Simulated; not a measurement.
A 6-atom cell of MoWSe4 built on the 2H bulk structure (relaxed group P-6m2), relaxed with r2SCAN+rVV10. W is surrounded by 6 Se at 2.53 Å; Mo is surrounded by 6 Se at 2.53 Å; Se is surrounded by 3 W at 2.53 Å; Se is surrounded by 3 Mo at 2.53 Å.

Space group P-6m2 (No. 187). a = 3.302 Å, b = 3.302 Å, c = 13.122 Å, α = 90.00°, β = 90.00°, γ = 120.00°
```tsv
atom	site	symmetry	x	y	z
W	1e	-6m2	0.6667	0.3333	0.0000
Mo	1d	-6m2	0.3333	0.6667	0.5000
Se	2h	3m.	0.3333	0.6667	0.1269
Se	2i	3m.	0.6667	0.3333	0.6264
```

3 runs of the program on this cell differ in the functional (and in the settings that go with it). Levels are in eV from each run's valence top; v1 is the last filled band, c1 the first empty one.

Run A, mean stress +1.3 GPa (compression positive):
```
point     v2     v1    c1    c2
    Γ  -1.04   0.00  2.55  2.55
    M  -1.19  -1.19  1.57  1.97
    K  -0.51  -0.24  1.11  1.42
```

Run B, mean stress -1.4 GPa (compression positive):
```
point     v2     v1    c1    c2
    Γ  -1.14   0.00  3.09  3.09
    M  -1.32  -1.24  2.03  2.47
    K  -0.50  -0.21  1.47  1.80
```

Run C, mean stress -1.4 GPa (compression positive):
```
point     v2     v1    c1    c2
    Γ  -1.18   0.00  3.77  3.77
    M  -1.35  -1.26  2.71  3.17
    K  -0.51  -0.20  2.13  2.45
```

**Question.** Match the runs to r2SCAN, HSE06, PBE0.

**Answer.** A is r2SCAN, B is HSE06, C is PBE0. In order of the gap: r2SCAN 1.05, HSE06 1.42, PBE0 2.07 eV.

Note: simulated data, non-magnetic, for a generated structure that need not be the stable one.

Spin-orbit coupling is left out, which matters wherever the heavy atoms make up the band edges.

The program warns that its thresholds are loose for a hybrid's stress.

The meshes of the hybrids are coarse, so their gaps aren't converged to the digits shown.

Time and hardware: 6 timed runs behind this (inputs of 6 atoms) took 15 s to 2.4 min of wall time each (median 84 s), on 4 threads of Arm Neoverse V2. For example: PBE band structure, 15 s; r2SCAN single point, 19 s; r2SCAN+rVV10 relaxation, 1.8 min; HSE06 single point, 2.4 min; PBE0 single point, 2.4 min. Launch command: `dft run input.yaml --threads 4 --pin off --max-ram 6451MiB --backend cpu --events-out ev --progress --plain --runs-dir out`. Each time covers all that its run computed. The hosts were shared with other jobs. The program was a development build.
